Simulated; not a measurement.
# YN (antiNiAs structure)

The computed numbers are results of PBEsol, scalar-relativistic (no spin polarisation) in a plane-wave PAW code at 420 eV, 10×10×6 k-mesh, Gaussian smearing of 0.05 eV; PAW files: the program's generated set soft_2.

```
Y N
1.0
     3.35291    0.00000    0.00000
    -1.67646    2.90371    0.00000
     0.00000    0.00000    5.82661
Y N
2 2
Direct
  0.33333 0.66667 0.25000
  0.66667 0.33333 0.75000
  0.00000 0.00000 0.00000
  0.00000 0.00000 0.50000
```

This is a trial structure; measured cells of the compound in the Crystallography Open Database are in space group Fm-3m (rock salt).

The cell is relaxed to zero pressure at this level.

The cell has space group P6_3/mmc (read at 0.01 Å). In it the stress is 0.06, 0.06, 0.10, 0.00, 0.00, 0.00 GPa and the largest force component 0.000 eV/Å. Each change below starts from this cell, without further relaxation. Stress is in GPa, positive in compression, in the order xx, yy, zz, yz, xz, xy; energies are counted from the cell above and are free energies with the smearing's entropy, which match forces and stress in a metal.

One atom was moved along a Cartesian axis, and these forces appeared. Which atom, and about how far?
| atom | Fx (eV/Å) | Fy | Fz |
| --- | --- | --- | --- |
| Y1 | 0.022 | 0.000 | 0.000 |
| Y2 | -0.135 | 0.002 | 0.000 |
| N3 | 0.057 | -0.001 | 0.002 |
| N4 | 0.057 | -0.001 | -0.002 |

Atom 2 (Y) is moved by 0.02 Å along x; the energy changes by 1.3 meV per cell.

A single strain component, atoms carried along, gave the stress 0.14, 0.12, 0.21, 0.00, 1.38, 0.00. Which component, and about how large?

An engineering strain of -2 % in xz; the energy changes by 4.9 meV per cell.

Run times: 3 timed runs behind this (PBEsol single point; inputs of 4 atoms) needed 2.4 to 5.3 s of wall time each, on 4 threads (processor not recorded). The program was a development build.
